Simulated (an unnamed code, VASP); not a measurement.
Rh: VASP beside the unnamed code

```
CELL_PARAMETERS angstrom
2.45806 0.00000 0.00000
0.00000 2.45806 0.00000
0.00000 0.00000 2.45806
ATOMIC_POSITIONS crystal
Rh 0.00000 0.00000 0.00000
```

The cell was built by a generator and needn't be a form met in nature.

Alike in both runs: task relaxation of cell and atoms; functional BLYP; k mesh 13 × 13 × 13; occupations fermi-dirac, width 0.1 eV; no spin polarisation.

|  | VASP | unnamed code |
| --- | --- | --- |
| version | VASP 6.6.1 | unnamed code |
| potentials or method | VASP PAW PBE potentials, release 64 (Rh_pv) | plane waves (420 eV) with PAW, scalar-relativistic |
| plane-wave cutoff (eV) | 600 | 420 |
| valence electrons in the cell | 15 | 17 |

```csv
,VASP,unnamed code,unnamed code less VASP
relaxed volume (Å³/atom),17.29,17.26,-0.031
relaxed cell length with the largest relative difference (Å),2.586,2.584,-0.0016
energy change over the relaxation (meV/atom),-225,-218,+7.3
```

The two sets of potentials don't hold the same shells in valence.

Caveats: the volume moved by over 15 % (VASP); the PAW data sets were made with another functional, which shifts forces and pressure a little (VASP).
